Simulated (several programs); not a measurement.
# What each method gives for CdFCl (Janus 1T monolayer)

CdFCl (Janus 1T monolayer), relaxed with r2SCAN in the unnamed code, was computed with several methods. In-plane lattice: a = 3.662 Å, b = 3.662 Å, γ = 120.0°; thickness between the outer nuclei 2.43 Å. Around Cd lie 3 F at 2.31 Å and 3 Cl at 2.60 Å; around F lie 3 Cd at 2.31 Å; around Cl lie 3 Cd at 2.60 Å. Values at 0 K without nuclear motion; spin polarisation is off, and the phase may be a hypothetical one.

```yaml
crystal:
  lattice:
    - [3.66183, 0.00000, 0.00000]
    - [-1.83091, 3.17124, 0.00000]
    - [0.00000, 0.00000, 28.90162]
  atoms:
    - { symbol: Cd, position: [0.00000, 0.00000, 0.31817] }
    - { symbol: F, position: [0.33333, 0.66667, 0.35007] }
    - { symbol: Cl, position: [0.66667, 0.33333, 0.26596] }
```
Two periodic directions, a and b.

Gaps and times are for a single point on this cell. Times are rough, from shared hosts (AMD EPYC 9R45 96-Core Processor; Arm Neoverse V1), and each method has its own mesh and cell size. PM6 (MOPAC), PM7 (MOPAC), GFN1-xTB (tblite), GFN2-xTB (tblite) treat a cluster of cells at its zone centre, which samples few k points: where these miss a band edge, the gap comes out too large for that reason alone. Gaps from k meshes are read at a limited set of points (mesh, symmetry points, PBE's band edges), so each method's own least gap may be somewhat smaller. xTB and the PM methods were fitted mostly to molecules, and can miss a solid's gap by electronvolts. Minimal bases can be far off for gaps. Times of the plane-wave ladder aren't listed, since it ran on unlike processors and cards. GLLB-SC's gap includes the derivative discontinuity. d marks a direct gap, i an indirect one (no mark: not told apart), a dash a value that wasn't computed or didn't pass its checks.

| method | kind | gap (eV) | atoms computed | processor time |
| --- | --- | --- | --- | --- |
| PM6 (MOPAC) | semi-empirical | 4.63 | cluster | – |
| PM7 (MOPAC) | semi-empirical | 8.81 | cluster | – |
| GFN1-xTB (tblite) | tight binding | 2.77 | cluster | – |
| GFN2-xTB (tblite) | tight binding | 4.28 | cluster | – |
| light PBE (260 eV and a coarse mesh) | light plane-wave | 3.20 d | 3 | 4.5 s |
| PBE/single zeta (GPAW) | small basis | 3.12 d | 3 | – |
| LDA | semilocal | 2.98 d | 3 | – |
| PBE | semilocal | 3.21 d | 3 | – |
| r2SCAN | semilocal | 3.77 d | 3 | – |
| PBE+SOC | semilocal | 3.18 d | 3 | – |
| GLLB-SC (GPAW) | model potential | 5.75 | 3 | – |
| HSE06 | hybrid | 4.61 d | 3 | – |
| PBE0 | hybrid | 5.36 d | 3 | – |
| Hartree-Fock | exact exchange | 11.34 d | 3 | – |
| r2SCANh | hybrid | 4.55 d | 3 | – |
| HSE06+SOC | hybrid | 4.57 d | 3 | – |

Against HSE06 (4.61 eV) and with closed or daggered gaps left aside, the nearest gap at the points sampled is that of PM6 (MOPAC) (+0.02 eV) and the farthest that of Hartree-Fock (+6.73 eV). HSE06 is only a yardstick of convenience: for gaps this wide it usually falls short of measured ones, so a larger value can be the better one.

Only the rows marked +SOC include spin-orbit coupling.
